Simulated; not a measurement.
All numbers below come from an electronic-structure code, DFT PBE, scalar-relativistic, plane waves, PAW. All cells share a 420 eV cutoff and Γ-centred k meshes spaced at most about 0.3 Å⁻¹ (about 0.25 or finer for metals, 2π included). No spin polarisation.

All energies are static (0 K, no zero-point motion).

Two forms of Cd₃TeS₂ were relaxed alike.

A.

```yaml
crystal:
  lattice:
    - [7.01411, 0.00000, 0.00000]
    - [-3.50705, 6.07439, 0.00000]
    - [0.00000, 0.00000, 3.54829]
  atoms:
    - { symbol: Cd, position: [0.00000, 0.50000, 0.50000] }
    - { symbol: Cd, position: [0.50000, 0.50000, 0.50000] }
    - { symbol: Cd, position: [0.50000, 0.00000, 0.50000] }
    - { symbol: Te, position: [0.00000, 0.00000, 0.00000] }
    - { symbol: S, position: [0.33333, 0.66667, 0.00000] }
    - { symbol: S, position: [0.66667, 0.33333, 0.00000] }
```

B.

```yaml
crystal:
  lattice:
    - [5.31236, 0.00000, 0.00000]
    - [0.00000, 5.31236, 0.00000]
    - [0.00000, 0.00000, 5.86602]
  atoms:
    - { symbol: Cd, position: [0.50000, 0.50000, 0.76105] }
    - { symbol: Cd, position: [0.50000, 0.50000, 0.23895] }
    - { symbol: Cd, position: [0.00000, 0.00000, 0.00000] }
    - { symbol: Te, position: [0.00000, 0.00000, 0.50000] }
    - { symbol: S, position: [0.00000, 0.50000, 0.50000] }
    - { symbol: S, position: [0.50000, 0.00000, 0.50000] }
```

**Question.** Which would you expect to be lower, and how large is the difference?

**Answer.** A is lower, by 132 meV/atom. A has space group P6/mmm (No. 191), 25.2 Å³/atom and no gap on its mesh; B has space group P4/mmm (No. 123), 27.6 Å³/atom and no gap. Counting S or Te atoms around Cd (for each partner element, those within 1.25 times its shortest distance or 1.15 times the sum of covalent radii, where it is the nearest in units of that sum or under 1.3; the shortest distance is added where it exceeds 1.18 times the sum of covalent radii; a slash parts the counts of unlike sites), A has Cd 4 and B has Cd 2/4 from 3.1 Å. The denser one is the lower, and pressure would at first widen the difference. Both come from invented guesses. The lowest form computed isn't among them: it has Te and S ordered on rock salt sites, space group P-3m1 (No. 164), 23.3 Å³/atom and lies 0.31 eV/atom below the best shown.

Spin–orbit coupling, which can matter for Te, is left out. The zero gap of P6/mmm may come from the functional, which often closes small gaps. Cells relaxed within their symmetry can be saddle points. Some structure types and database cells were kept out of the candidates from the start, so a known form may be missing.
